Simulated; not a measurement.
A relaxed cell of Na₂GeO₂ is given with its symmetry left out. The cell was found from a structure generator's guess, not taken from experiment.

Computed with DFT PBE, scalar-relativistic, plane waves, PAW. Cutoff 420 eV, Γ-centred mesh, Gaussian smearing, no spin polarisation.

```xyz
10
Lattice="5.5429 -3.1185 0.0000 5.5429 3.1185 0.0000 0.0000 0.0000 4.5707" Properties=species:S:1:pos:R:3 pbc="T T T"
Na    7.4092   -0.9413    3.4280
Na    7.4092    0.9413    1.1427
Na    3.6766    0.9413    1.1427
Na    3.6766   -0.9413    3.4280
Ge    5.5429    2.4146    3.4280
Ge    5.5429   -2.4146    1.1427
O     4.0693    1.3844    3.4280
O     7.0165    1.3844    3.4280
O     7.0165   -1.3844    1.1427
O     4.0693   -1.3844    1.1427
```

The zero of energy is the elements' standard structures at the same level (O₂ as a molecule); no fitted shifts are applied.

Question: What space group does it have?

Answer: Cmcm (No. 63). Conventional cell: a = 11.086 Å, b = 6.237 Å, c = 4.571 Å. Na has 4 O at 2.34–2.36 Å; Ge has 2 O at 1.80 Å; O is surrounded by 1 Ge at 1.80 Å and 4 Na at 2.34–2.36 Å.

Question: How far does it lie from the elements in energy?

Answer: −1.453 eV/atom. Whether it is stable depends on the other phases of the system, which aren't compared here.

Question: Is it a metal?

Answer: No, the gap on the 8×8×8 mesh is 0.17 eV.

The last run used an 8×8×8 mesh for its 10-atom cell and Gaussian smearing of 0.01 eV. Kohn–Sham gaps at this level usually fall short of measured ones. Small gaps are read on the mesh alone, and bands can cross between its points. This cell was reached by moving the atoms of another relaxed cell at random and relaxing again, last within the group found; it had no such test of its own.

Wall-clock times with 10 atoms in the input, where recorded: PBE single point, 10 s; PBE cell relaxation (2 runs), 1.9 to 3.3 min each. They ran on one thread of Arm Neoverse V2. Launch command: `dft run input.yaml --threads 1 --pin off --max-ram 2048MiB --backend cpu --events-out ev --progress --plain --runs-dir out`. The times give a sense of scale, and aren't a controlled comparison. The hosts were shared with other jobs. The program was a development build.
